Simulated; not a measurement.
FeB:

```
Fe B
1.0
     2.48447    0.00000    0.00000
     0.00000    2.48447    0.00000
     0.00000    0.00000    2.48447
Fe B
1 1
Direct
  0.00000 0.00000 0.00000
  0.50000 0.50000 0.50000
```

The cell was built by a generator and needn't be a form met in nature.

| Property | Result |
| --- | --- |
| Program | unnamed code |
| Task | relaxation of cell and atoms |
| Functional | PBEsol0 |
| Potentials or basis | built-in PAW |
| Cutoff | 420 eV (not typed: the program's choice for these potentials) |
| k mesh | 6 × 6 × 6 |
| Occupations | fermi-dirac, width 0.05 eV |
| Spin | collinear spin, ferromagnetic start |
| Starting moments | [3.0, 0.0] μB |

At the start: volume 7.67 Å³/atom.

Where does the relaxation end?

It ends after 5 steps and the volume is 7.29 Å³/atom (-4.9 %); space group Pm-3m (No. 221, to 0.05 Å); moment 0.75 μB per cell.

The path:
| step | energy change (eV) | largest force (eV/Å) | volume (Å³) |
| --- | --- | --- | --- |
| 1 | 0.0000 | 0.0000 | 15.34 |
| 2 | -0.0340 | 0.0000 | 14.93 |
| 3 | -0.0438 | 0.0000 | 14.55 |
| 4 | -0.0438 | 0.0000 | 14.58 |
| 5 | -0.0427 | 0.0000 | 14.58 |

Final structure:
```
Fe B
1.0
     2.44311    0.00000    0.00000
     0.00000    2.44311    0.00000
     0.00000    0.00000    2.44311
Fe B
1 1
Cartesian
  0.0000 0.0000 0.0000
  1.2216 1.2216 1.2216
```

Caveat: the k mesh is coarse (spacing up to 0.42 Å⁻¹), so the values aren't converged, least of all with exact exchange; the magnetic or orbital state may not be the lowest; the plane-wave basis is chosen anew once the cell has moved, so the energies of steps on either side of that aren't comparable; a cell with one magnetic atom can't hold antiferromagnetic order, which such compounds often take; the PAW data sets come from PBE, with cores solved anew for the run's functional, which leaves a small shift of forces and pressure.

Timing: the PBEsol0 cell relaxation behind this (2 atoms in its input) took 1.7 min (wall time) on one NVIDIA H100 GPU, with 2 threads of AMD EPYC 7R13 (Zen 3). The host was shared with other jobs. The program was a development build.
